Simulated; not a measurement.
This Be3Se2O structure is the end of a relaxation. The cell was found from a proposed guess, not taken from experiment.

These are results of DFT PBE, scalar-relativistic, plane waves, PAW, not measurements. Cutoff 420 eV, Γ-centred mesh, Gaussian smearing, no spin polarisation.

```xyz
6
Lattice="-1.7040 5.0852 2.3181 1.7040 -5.0852 2.3181 1.7040 5.0852 -2.3181" Properties=species:S:1:pos:R:3 pbc="T T T"
Be    0.0000    1.3578    0.9579
Be    1.7040    3.7274   -1.3603
Be    0.0000    5.0852    1.5007
Se    0.0000    3.4359    0.0081
Se    0.0000    6.7346    0.0081
O     0.0000    0.0000    0.0446
```

The zero of energy is the elements' standard structures at the same level (O₂ as a molecule); no fitted shifts are applied.

(1) What space group does it have?

(2) What is its formation energy per atom?

(3) Is it a metal?

Results:

(1) Imm2 (No. 44), with Se and O ordered on zinc blende sites. Conventional cell: a = 3.408 Å, b = 10.170 Å, c = 4.636 Å. Be on a site of symmetry m has 1 O at 1.64 Å and 3 Se at 2.20–2.28 Å; Be on a site of symmetry mm2 is surrounded by 2 O at 1.91 Å and 2 Se at 2.22 Å; Se has 4 Be at 2.20–2.28 Å; around O lie 2 Be at 1.64 Å and 2 Be at 1.91 Å.

(2) −1.195 eV/atom.

(3) No, the gap on the 10×10×10 mesh is 1.50 eV.

The last run used a 10×10×10 mesh for its 6-atom cell and Gaussian smearing of 0.02 eV. Kohn–Sham gaps at this level usually fall short of measured ones. The reference form of Se is held partly by dispersion forces, which this level lacks. A structure relaxed within its symmetry needn't be a true minimum. Another cell of the same search, in Cmc2_1, lies 42 meV/atom lower, so this cell isn't the stable form at this level.

Timing: 3 of the runs behind this (PBE cell relaxation; inputs of 6 to 12 atoms) took 26 s to 3.1 min of wall time each, on one thread of Arm Neoverse V2. Launch command: `dft run input.yaml --threads 1 --pin off --max-ram 2560MiB --backend cpu --events-out ev --progress --plain --runs-dir out`. The hosts were shared, so the times are rough. The program was a development build.
